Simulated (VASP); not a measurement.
GaF:

```xyz
2
Lattice="0.0000 2.5770 2.5770 2.5770 0.0000 2.5770 2.5770 2.5770 0.0000" Properties=species:S:1:pos:R:3 pbc="T T T"
Ga    1.2885    1.2885    1.2885
F     0.0000    0.0000    0.0000
```

The cell was built by a generator and needn't be a form met in nature.

```yaml
Program: VASP 6.6.1
Task: relaxation of cell and atoms
Functional: PBE
Potentials_or_basis: VASP PAW PBE potentials, release 64 (Ga_d_GW, F_GW)
Cutoff: 630 eV
k_mesh: 9 × 9 × 9
Occupations: fermi-dirac, width 0.05 eV
Spin: no spin polarisation
```

At the start: pressure 14.2 GPa; volume 17.11 Å³/atom.

Q: How do energy, volume and symmetry change on relaxing?

A: Over 4 steps the energy falls by 180.1 meV/atom and the volume is 21.95 Å³/atom (+28.3 %); space group F-43m (No. 216, to 0.05 Å).

Step by step:
```tsv
step	energy change (eV)	largest force (eV/Å)	pressure (GPa)	volume (Å³)
1	0.0000	0.0000	14.22	34.23
2	-0.3529	0.0000	1.52	42.31
3	-0.3598	0.0000	-0.35	44.29
4	-0.3603	0.0000	-0.01	43.90
```

Final structure:
```
Ga F
1.0
     0.00000    2.80001    2.80001
     2.80001    0.00000    2.80001
     2.80001    2.80001    0.00000
Ga F
1 1
Direct
  0.25000 0.25000 0.25000
  0.00000 0.00000 0.00000
```

Caveat: the volume moved by over 15 % at a fixed basis, so the end points are rough.

The PBE cell relaxation behind this (2 atoms in its input) took 33 s (wall time) on one MPI rank of Intel Xeon 6975P-C (Granite Rapids). Launch command: `mpirun -np 1 vasp_std > vasp.out`. The host was shared with other jobs, which can slow a run.
